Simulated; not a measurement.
# CaI2: the band gap up the ladder of functionals

An exercise on one series of results from a longer session: the logs are not shown, and one member is left open.

The runs shown are made with an electronic-structure code. PAW datasets, plane waves. Values at 0 K without nuclear motion; spin polarisation is off, and the phase may be a hypothetical one.

## The structure to begin with

The cell was relaxed beforehand with r2SCAN.

The sheet's in-plane cell has a = 4.360 Å, b = 4.360 Å (γ = 120.0°), and its outermost atoms lie 3.88 Å apart along the normal. Ca has 6 I at 3.18 Å; I has 3 Ca at 3.18 Å.

The structure in full:

```
Ca I
1.0
     4.35958    0.00000    0.00000
    -2.17979    3.77551    0.00000
     0.00000    0.00000   31.76239
Ca I
1 2
Direct
  0.33333 0.66667 0.28335
  0.66667 0.33333 0.34451
  0.66667 0.33333 0.22220
```
Two periodic directions, a and b.

The first run:

File input.yaml:

```yaml
crystal:
  lattice:
    - [4.3595822272, 0.0, 0.0]
    - [-2.1797911136, 3.7755089587, 0.0]
    - [0.0, 0.0, 31.76239216]
  atoms:
    - { symbol: Ca, position: [0.3333333333, 0.6666666667, 0.2833539727] }
    - { symbol: I, position: [0.6666666667, 0.3333333333, 0.3445097451] }
    - { symbol: I, position: [0.6666666667, 0.3333333333, 0.2221982003] }
  periodic: [true, true, false]
kpoints:
  mp_grid: { grid: [12, 12, 1] }
  band_path:
    path:
      - [0, 0, 0]
      - [0.5, 0, 0]
      - [0.3333333333333, 0.3333333333333, 0]
      - [0, 0, 0]
    npoints: 10
hamiltonian:
  xc: pbe
scf:
  occupations: { method: fermi_dirac, width: 0.02 }
  n_extra_bands: 4
output:
  forces: true
  stress: true
  eigenvalues: true
```

Command:

```bash
$ dft run input.yaml --threads 2 --pin off --max-ram 29491MiB --backend cpu --events-out ev --progress --plain --runs-dir out
```

Among the steps run: PBE band path; r2SCAN at the same geometry; HSE06 at the same geometry; PBE+SOC; PBE0; LDA; HSE06+SOC at the same geometry; r2SCAN0; LC-ωPBE at the same geometry.

One of the session's tables, all rows but one given; the rest of the session is left out.

```
    level  gap (eV)
      PBE      3.30
   r2SCAN         ?
    HSE06      4.31
  PBE+SOC      2.97
     PBE0      5.01
      LDA      3.14
HSE06+SOC      3.94
  r2SCAN0      5.24
  LC-ωPBE      9.08
```

Q: Estimate the row for r2SCAN from the others.

The run gave: gap (eV): 3.71. In the column «gap (eV)» it lies between PBE (3.30) and HSE06+SOC (3.94).

Meshes: PBE 12×12×1, r2SCAN 12×12×1, HSE06 6×6×1, PBE+SOC 12×12×1, PBE0 6×6×1, LDA 12×12×1, HSE06+SOC 6×6×1, r2SCAN0 6×6×1, LC-ωPBE 6×6×1.

In words: The gap runs from 2.97 eV (PBE+SOC) to 9.08 eV (LC-ωPBE). PBE reaches 77 % of the HSE06 value, and r2SCAN 86 %. PBE0 lies 0.70 eV above HSE06, which differs from it by screening the long-range exchange.

To keep in mind: Warnings in the runs' records: stress exchange threshold loose, stress scf threshold loose, xc potential rough in thin density.

Timing: 9 timed runs behind this (inputs of 3 atoms) needed 12 s to 1.8 min of wall time each (median 42 s), on 2 threads of AMD EPYC 7R13 (Zen 3), plus one NVIDIA H100 GPU for 6 of the runs. Of these: LDA single point, 12 s on 2 threads; PBE band structure, 16 s on 2 threads; r2SCAN single point, 27 s on 2 threads; PBE0 single point, 48 s on one NVIDIA H100 GPU, with 2 threads; r2SCAN0 single point, 52 s on one NVIDIA H100 GPU, with 2 threads; HSE06 single point, 53 s on one NVIDIA H100 GPU, with 2 threads. This isn't a like-for-like benchmark. The hosts were shared with other jobs. The program was a development build.
